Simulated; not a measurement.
## YAl5N6 and its competing phases

Computed with DFT PBE, scalar-relativistic, plane waves, PAW. All cells share a 420 eV cutoff and Γ-centred k meshes spaced at most about 0.3 Å⁻¹ (2π included). No spin polarisation.

Energies over the elements count from the elements' standard structures at the same level (N₂ as a molecule), with no fitted energy shifts.

Temperature and zero-point effects are left out.

The competitors are the elements and 9 reference phases of this chemical system (from databases or known types, among them AlN, Y2Al, Y2AlN3, Y3Al2, YAl, YAl2, YAl2N3, YAl3), relaxed at the same level; other known phases may be missing.

The candidate was reached from: Y and Al ordered on wurtzite sites.

```
Y Al N
1.0
     5.63517    0.00000    0.00000
    -2.81758    4.88020    0.00000
     0.00000    0.00000    5.09888
Y Al N
1 5 6
Direct
  0.00000 0.00000 0.97514
  0.66667 0.33333 0.99656
  0.33333 0.66667 0.99656
  0.00000 0.34967 0.50198
  0.65033 0.65033 0.50198
  0.34967 0.00000 0.50198
  0.66667 0.33333 0.37379
  0.33333 0.66667 0.37379
  0.00000 0.00000 0.44246
  0.00000 0.38523 0.87192
  0.61477 0.61477 0.87192
  0.38523 0.00000 0.87192
```

Task: Is it stable, and against what?

Result: Not stable. Its formation energy is -1.339 eV/atom. The lowest competing mixture at this composition is this:

| phase | space group | source | share of atoms | ΔE_f (eV/atom) |
| --- | --- | --- | --- | --- |
| AlN | P6_3mc (No. 186) | COD | 0.8333 | -1.368 |
| YN | Fm-3m (No. 225) | textbook type | 0.1667 | -1.699 |

The mixture lies at -1.423 eV/atom, and the candidate lies 84 meV/atom above it. The candidate matches no cell in the subsets of the Crystallography Open Database and the Materials Project at hand. It is metastable at best. Whether it is a true minimum wasn't tested by phonons.
